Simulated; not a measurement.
## MgSe (wurtzite): gap against strain (isotropic on every length)

Wurtzite MgSe, relaxed with r2SCAN in a PAW code, then strained (isotropic on every length; changes of length per length, axes as in the cell below) with the atoms relaxed again within the symmetry that is left. Space group P6_3mc (No. 186), hexagonal; conventional cell a = 4.223 Å, c = 6.812 Å, 26.30 Å³ an atom. Mg is surrounded by 4 Se at 2.57–2.58 Å; Se is surrounded by 4 Mg at 2.57–2.58 Å. Spin-unpolarised throughout. Whether this structure exists isn't addressed.

```
Mg Se
1.0
     4.22281    0.00000    0.00000
    -2.11140    3.65706    0.00000
     0.00000    0.00000    6.81216
Mg Se
2 2
Cartesian
  0.0000 2.4380 -0.0130
  2.1114 1.2190 3.3931
  0.0000 2.4380 2.5676
  2.1114 1.2190 5.9737
```

Gaps are the least over each mesh (PBE 12×12×4, r2SCAN 12×12×4, HSE06 6×6×4 when unstrained) and the special points, which keep their unstrained names; stress is the change from the unstrained cell, compression positive.

```
strain (%)  gap, PBE (eV)  gap, r2SCAN (eV)  gap, HSE06 (eV)  edges, HSE06  mean stress, r2SCAN (GPa)  energy rise, r2SCAN (meV/atom)
      -5.0          3.369             4.114            4.400             Γ                     +10.39                           106.8
      -4.0          3.218             3.952            4.239             Γ                      +7.77                            66.2
      -0.5          2.726             3.422            3.706             Γ                      +0.77                             0.9
       0.0          2.660             3.352            3.635             Γ                       0.00                             0.0
      +4.0          2.176             2.829            3.103             Γ                      -4.59                            52.1
     +5.62          1.999             2.638                –             –                      -5.83                            98.0
```

Between zero and the nearest strains the slope of the HSE06 gap against strain is -0.143 eV per percent for negative and -0.133 for positive strain.

Spin-orbit coupling is left out.

The meshes of the hybrids are coarse, so their gaps aren't converged to the digits shown.

Wall-clock times with 4 atoms in the input: PBE single point (6 runs), 4.3 to 17 s each; r2SCAN single point (6 runs), 8.7 to 35 s each; HSE06 single point (5 runs), 65 s to 7 min each. They ran on 2 to 4 threads of Arm Neoverse V2 or Intel Xeon at 2.7 GHz (where recorded). The times give a sense of scale, and aren't a controlled comparison. Some hosts were shared, and the program was a development build.
